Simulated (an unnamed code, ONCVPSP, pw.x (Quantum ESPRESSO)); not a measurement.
# pw.x on fcc Pa: one setting changed

Potential: optimised norm-conserving Vanderbilt (ONCV), ONCVPSP 4.0.1.1 (patched build), PBE; core [Xe] 4f14 5d10, reference 5f2 6s2 6p6 6d1; waves: 6s: rc 2.65 bohr, ncon 5, nbas 8, qcut 3.7 1/bohr, 2 projectors, debl 0.6 Ha; 6p: rc 3.00 bohr, ncon 4, nbas 8, qcut 5.8 1/bohr, 2 projectors, debl 0.7 Ha; 6d: rc 4.00 bohr, ncon 4, nbas 9, qcut 4.6 1/bohr, 2 projectors, debl 3.4 Ha; 5f: rc 2.15 bohr, ncon 4, nbas 9, qcut 8.3 1/bohr, 2 projectors, debl 0.6 Ha; local part: polynomial inside 2.05 bohr (lpopt 5, dvloc0 -1 Ha); core correction: none. In the s channel the program set the typed energies aside and used -2.151, 0.050 Ha. In the p channel the program set the typed energies aside and used -1.293, 0.050 Ha.

The reference run (k-mesh 12³, cutoffs 70/280 Ry, Fermi–Dirac 0.01 Ry, mixing_beta 0.4, conv_thr 1e-9, no spin) gives 0.98 GPa at 25.207 Å³/atom, where all-electron LAPW gives 0.66 GPa. This run, with its own iteration cap, changes k-mesh points per axis to 1, a wrong or extreme entry chosen on purpose.

```
&control
  calculation='scf', prefix='x', pseudo_dir='./', outdir='./tmp', tstress=.true., disk_io='none'
/
&system
  ibrav=0, nat=1, ntyp=1, ecutwfc=70, ecutrho=280, nbnd=14,
  occupations='smearing', smearing='fd', degauss=0.01
/
&electrons
  conv_thr=1e-09, mixing_beta=0.4, electron_maxstep=70
/
ATOMIC_SPECIES
Pa 1.0 Pa.UPF
CELL_PARAMETERS angstrom
  0.00000000 2.32718221 2.32718221
  2.32718221 0.00000000 2.32718221
  2.32718221 2.32718221 0.00000000
ATOMIC_POSITIONS crystal
Pa 0.0000 0.0000 0.0000
K_POINTS automatic
1 1 1 0 0 0
```

```bash
pw.x < Pa.scf.in > Pa.scf.out
```

Question: How does the run end?

Answer: It converges in 12 iterations; the free energy moves by +6.91 eV/atom and the pressure by +177.01 GPa. The result is not a property of the crystal.

```
Message from routine setup:
     using ibrav=0 with symmetry is DISCOURAGED, use correct ibrav instead
     lattice parameter (alat)  =       6.2193  a.u.
     unit-cell volume          =     170.1053 (a.u.)^3
     number of electrons       =        13.00
     number of Kohn-Sham states=           14
     kinetic-energy cutoff     =      70.0000  Ry
     charge density cutoff     =     280.0000  Ry
     scf convergence threshold =      1.0E-09
     Exchange-correlation= PBE
     number of k points=     1  Fermi-Dirac smearing, width (Ry)=  0.0100
     iteration #  1     ecut=    70.00 Ry     beta= 0.40
     total energy              =     -86.59722260 Ry
     estimated scf accuracy    <       2.00231373 Ry
     iteration #  2     ecut=    70.00 Ry     beta= 0.40
     total energy              =     -86.68290313 Ry
     estimated scf accuracy    <       0.24862921 Ry
     iteration #  3     ecut=    70.00 Ry     beta= 0.40
     total energy              =     -86.73652566 Ry
     estimated scf accuracy    <       0.03659197 Ry
     iteration #  4     ecut=    70.00 Ry     beta= 0.40
     total energy              =     -86.74191816 Ry
     estimated scf accuracy    <       0.01831556 Ry
     iteration #  5     ecut=    70.00 Ry     beta= 0.40
     total energy              =     -86.74441870 Ry
     estimated scf accuracy    <       0.00011981 Ry
     iteration #  6     ecut=    70.00 Ry     beta= 0.40
     total energy              =     -86.74445385 Ry
     estimated scf accuracy    <       0.00011798 Ry
     iteration #  7     ecut=    70.00 Ry     beta= 0.40
     total energy              =     -86.74447609 Ry
     estimated scf accuracy    <       0.00004102 Ry
     iteration #  8     ecut=    70.00 Ry     beta= 0.40
     total energy              =     -86.74448426 Ry
     estimated scf accuracy    <       0.00000101 Ry
     iteration #  9     ecut=    70.00 Ry     beta= 0.40
     total energy              =     -86.74448487 Ry
     estimated scf accuracy    <          8.3E-09 Ry
     iteration # 10     ecut=    70.00 Ry     beta= 0.40
     total energy              =     -86.74448489 Ry
     estimated scf accuracy    <       0.00000001 Ry
     iteration # 11     ecut=    70.00 Ry     beta= 0.40
     total energy              =     -86.74448490 Ry
     estimated scf accuracy    <          3.0E-09 Ry
     iteration # 12     ecut=    70.00 Ry     beta= 0.40
     the Fermi energy is    21.6237 ev
!    total energy              =     -86.74448490 Ry
     estimated scf accuracy    <          1.1E-10 Ry
     smearing contrib. (-TS)   =      -0.03102374 Ry
     The total energy is F=E-TS. E is the sum of the following terms:
     one-electron contribution =       4.70472655 Ry
     hartree contribution      =       7.99876602 Ry
     xc contribution           =     -11.32145288 Ry
     ewald contribution        =     -88.09550084 Ry
     convergence has been achieved in  12 iterations
          total   stress  (Ry/bohr**3)                   (kbar)     P=     1779.82
     Message from routine punch:
     Nothing written, as per user request (disk_io='none')
```

The run took about 1.9 s on one core of a shared host (Neoverse-N1, 64 threads, 124 GiB, load 52).

The version of Quantum ESPRESSO was 7.5.
